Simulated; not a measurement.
**PrH3: rattling a relaxed structure**

The structure comes from a generated guess, relaxed at this level; another structure or a mixture of phases may lie lower.

Computed with an electronic-structure code, DFT PBE, scalar-relativistic, plane waves, PAW, and for the lanthanide a 4f-in-core norm-conserving potential. Plane waves to 660 eV, a k mesh through Γ of 8×8×8 on the computed 8-atom cell and Gaussian smearing (0.01 eV); no spin polarisation.

The cell below (8 atoms, space group Pm-3n (No. 223)) is relaxed within its symmetry.

```cif
data_structure
_symmetry_space_group_name_H-M 'P 1'
_symmetry_Int_Tables_number 1
_cell_length_a 4.3742
_cell_length_b 4.3742
_cell_length_c 4.3742
_cell_angle_alpha 90.000
_cell_angle_beta 90.000
_cell_angle_gamma 90.000
_cell_volume 83.70
loop_
_atom_site_label
_atom_site_type_symbol
_atom_site_fract_x
_atom_site_fract_y
_atom_site_fract_z
_atom_site_occupancy
Pr1 Pr 0.50000 0.50000 0.50000 1
Pr2 Pr 0.00000 0.00000 0.00000 1
H1 H 0.50000 0.25000 0.00000 1
H2 H 0.50000 0.75000 0.00000 1
H3 H 0.25000 0.00000 0.50000 1
H4 H 0.75000 0.00000 0.50000 1
H5 H 0.00000 0.50000 0.25000 1
H6 H 0.00000 0.50000 0.75000 1
```

For the test it was strained at random (σ = 1.5 % a component), the atoms were moved at random (σ = 0.10 Å), and all was relaxed again on a coarse 6×6×6 mesh (in the run’s order of axes) with 0.20 eV smearing, with no symmetry imposed.

**Question.** Is the structure stable against such a distortion?

**Answer.** It returns, within 1 meV/atom of the unmoved cell on that mesh and with the same symmetry when read at 0.1 Å. No instability shows in this cell; modes of other wave vectors, which need another repeat, aren't tested.

The lanthanide is trivalent by construction, without f bands, f moments or other valences.

Wall times with 8 atoms in the input, where recorded: PBE single point, 3.4 s; PBE cell relaxation (2 runs), 28 s to 2.5 min each. They ran on one thread of Intel Xeon at 2.7 GHz. Launch command: `dft run input.yaml --threads 1 --pin off --max-ram 2560MiB --backend cpu --events-out ev --progress --plain --runs-dir out`. Each time covers all that its run computed. The hosts were shared, so the times are rough. The program was a development build.
